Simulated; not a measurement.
Input

```yaml
crystal:
  lattice:
    - [2.5095437463, 0.0, 0.0]
    - [-1.2547718732, 2.1733286362, 0.0]
    - [0.0, 0.0, 8.8618014656]
  atoms:
    - { symbol: Cr, position: [1.0, 1.0, 0.0], spin: 1.5 }
    - { symbol: Cr, position: [1.0, 1.0, 0.5], spin: 1.5 }
    - { symbol: Cr, position: [0.3333333333, 0.6666666667, 0.25], spin: -1.5 }
    - { symbol: Cr, position: [0.6666666667, 0.3333333333, 0.75], spin: -1.5 }
hamiltonian:
  xc: revpbe
  pseudopotentials:
    kind: paw
    paw:
      Cr: "pseudopotentials/Cr.paw"
basis:
  ecutwfc: 420
  fft_grid_basis: typed
kpoints:
  mp_grid: { grid: [19, 19, 5], shift: [0, 0, 0] }
magnetization:
  spin_polarized: true
scf:
  occupations: { method: fermi_dirac, width: 0.05 }
```

Terminal output

```
Engine: dft, aarch64-unknown-linux-gnu
Pseudopotentials: kind: paw
Pseudopotential: Cr, paw, valence charge 14, recommended cutoff 420 eV (normal) 
Functional definition: revPBE
  parameter kappa = 1.245
  parameter beta = 0.06672455060314922
  exchange = pbe_x(kappa = kappa, mu = beta*pi^2/3)
  correlation = pbe_c(beta = beta)
Crystal: 4 atoms, lattice volume = 48.333 Å³
Basis set: ecut = 420 eV, 959 PW (Γ)
Bands: 38, of which v1, the nominal top of the filled ones, is band 28 counted from 1 (27 counted from 0)
Symmetry: 24 space group operations
Space group: P63/mmc (ITA 194), of the structure as read, at distance tolerance 3.6e-5 Å
Magnetic group: BNS 194.263 (UNI 1493), of the structure as read, at distance tolerance 3.6e-5 Å
k-points: 120 of 1805
Non-local potential: Cr, projectors of the file, l = 0: 3, l = 1: 2, l = 2: 3, l = 3: 1
PAW form: soft (Blöchl's): semilocal exchange-correlation on the pseudo side does not see the compensation charge
PAW frozen core: Cr, regenerated for the run's functional, and the local potential with it (the file was generated under x = pbe(κ = 0.804, μ = 0.2195149727645171), c = pbe(β = 0.06672455060314922))
PAW one-centre angular grid: Cr, 590 points (default); XC on 64 Gauss nodes
Initial density: superposition of atomic densities (chi_scale 0.1, normalization cell)
Starting moments: Σ|m| = 6 μB on 4 of 4 sites
Starting magnetic order: compensated ferrimagnet; no operation exchanges its spin sublattices
Initial wavefunctions: pseudopotential atomic-orbital guess
Functional: x = revpbe(κ = 1.245, μ = 0.2195149727645171), c = pbe(β = 0.06672455060314922)
SCF iter   1: F=—  HF=-13531.265737 eV  |F-HF|=—  |Δ(HF+E_count)|=         —  Δρ=1.47e-1 (↑1.45e-1 ↓1.47e-1)  dr2=2.10e1  dr2_m=3.65e0  M=0.039 μB ∫|m|=1.344 μB  β_m=0.30  ethr=3.10e-3  ⟨swp⟩=3.4  Hψ=27224  notcnv=0  defer=23
Mixer restart at iter 1: flushing history
SCF iter   2: F=—  HF=-13524.681613 eV  |F-HF|=—  |Δ(HF+E_count)|=    6.58e0  Δρ=8.79e-2 (↑8.70e-2 ↓8.79e-2)  dr2=6.29e0  dr2_m=1.76e0  M=0.037 μB ∫|m|=1.313 μB  β_m=0.49  ethr=3.10e-3  ⟨swp⟩=2.1  Hψ=18797  notcnv=0  defer=420
SCF iter   3: F=—  HF=-13522.186116 eV  |F-HF|=—  |Δ(HF+E_count)|=    2.50e0  Δρ=2.73e-2 (↑2.63e-2 ↓2.73e-2)  dr2=1.21e-1  dr2_m=2.63e-1  M=0.035 μB ∫|m|=0.909 μB  β_m=0.72  ethr=3.10e-3  ⟨swp⟩=2.7  Hψ=17847  notcnv=0  defer=388
SCF iter   4: F=—  HF=-13522.231793 eV  |F-HF|=—  |Δ(HF+E_count)|=   4.57e-2  Δρ=1.27e-2 (↑1.27e-2 ↓2.99e-3)  dr2=9.13e-2  dr2_m=2.43e-2  M=0.028 μB ∫|m|=0.307 μB  β_m=0.86  ethr=2.17e-4  ⟨swp⟩=2.8  Hψ=19351  notcnv=0  defer=313
...
SCF converged after 14 iterations
Magnetization: -0.0000 μB (28.0000 up, 28.0000 down)
Absolute magnetization: 0.0000 μB (∫|ρ↑−ρ↓|, with the PAW one-centre terms)
Spin contamination: 0.0000 ħ² per cell (⟨S²⟩ above its minimum at these occupations)
Per-site moments (μB) at R_I (Å): [(1.40430902013325e-6, 1.0351867953477567), (1.4043090200670845e-6, 1.0351867953477567), (-1.672608352172865e-6, 1.0351867953477567), (-1.6726083522185727e-6, 1.0351867953477567)]
Free energy (F): -13522.228254 eV
Harris-Foulkes:  -13522.228254 eV  (|F-HF|=5.28e-11)
Internal energy: -13522.176724 eV  (E = F + TS)
E sigma→0 (E₀):  -13522.202489 eV
Entropy (-TS):   -0.051530 eV (-12.883 meV/atom)
Fermi energy:    18.358462 eV
--- Per-component energies (eV) ---
  E_band       = -621.547240
  E_kinetic    = 1371.416145
  E_local      = -4875.768848  (includes V_loc(G=0)·N_el)
  E_nonlocal   = 312.616583
  E_hartree    = 2119.977199
  E_xc         = -559.624019
  E_vxc        = -713.158113  (∫ρ·V_xc dr)
  E_paw        = -4792.504645  (= ΣΔE_a)
  E_vpaw       = -956.608311  (= ΣTr[D̂ρ^β])
  E_aug_tail   = 0.001436  (compensation charges beyond the density's cutoff)
  E_ewald      = -7098.144877
  E_core_change = -0.145697  (= ΣΔE_core)
  E_smearing   = -0.051530  (= −TS)
  E_closure    = -0.000000  (closes the sum)
  Σ components = -13522.228254   (vs F -13522.228254, Δ=0.00e0)
--- Band table (eV; the first three rows and the last of 240) ---
  k-point 0 ↑: bands = ["-53.3114", "-53.2608", "-53.2432", "-53.1921", "-24.9015", "-24.5815", "-24.5721", "-24.2427", "-24.1193", "-24.1193", "-24.0950", "-24.0950", "-24.0747", "-24.0747", "-24.0503", "-24.0503", "10.7967", "12.7459", "12.7534", "14.3483", "16.8217", "16.8391", "17.2692", "17.9332", "17.9332", "18.0197", "18.0197", "18.1762", "18.1762", "18.1790", "18.2810", "18.2810", "19.4958", "19.4958", "19.9134", "19.9134", "20.1296", "20.1296"]
  k-point 1 ↑: bands = ["-53.3085", "-53.2722", "-53.2317", "-53.1950", "-24.8858", "-24.6782", "-24.4745", "-24.2593", "-24.1177", "-24.1177", "-24.0993", "-24.0993", "-24.0705", "-24.0705", "-24.0519", "-24.0519", "10.8864", "12.1234", "13.3672", "14.3103", "16.8750", "16.9061", "17.2377", "17.9474", "17.9474", "17.9864", "18.0259", "18.0259", "18.1670", "18.1670", "18.2607", "18.2607", "19.5276", "19.5276", "19.8418", "19.8418", "20.2109", "20.2109"]
  k-point 2 ↑: bands = ["-53.3004", "-53.2877", "-53.2162", "-53.2033", "-24.8402", "-24.7688", "-24.3816", "-24.3072", "-24.1134", "-24.1134", "-24.1067", "-24.1067", "-24.0630", "-24.0630", "-24.0563", "-24.0563", "11.1506", "11.5731", "13.8645", "14.1699", "17.0274", "17.1180", "17.1503", "17.5452", "17.9840", "17.9840", "18.0208", "18.0208", "18.1695", "18.1695", "18.2123", "18.2123", "19.6115", "19.6115", "19.7238", "19.7238", "20.3500", "20.3500"]
  k-point 119 ↓: bands = ["-53.0988", "-53.0986", "-53.0802", "-53.0800", "-24.7296", "-24.7211", "-24.7019", "-24.6790", "-24.6180", "-24.6011", "-24.5785", "-24.5575", "-24.4012", "-24.3834", "-24.3678", "-24.3573", "15.6848", "15.6967", "16.0724", "16.1341", "16.2239", "16.2690", "16.3102", "16.3435", "17.2275", "17.2627", "17.3158", "17.3482", "18.5999", "18.6438", "19.2496", "19.3045", "20.2291", "20.3670", "20.5292", "20.5424", "25.2834", "25.4502"]
```

The run behind this (4 atoms in its input) took 43 s of wall time on 2 threads of Arm Neoverse V2. The host was shared, so the time is rough. The program was a development build.
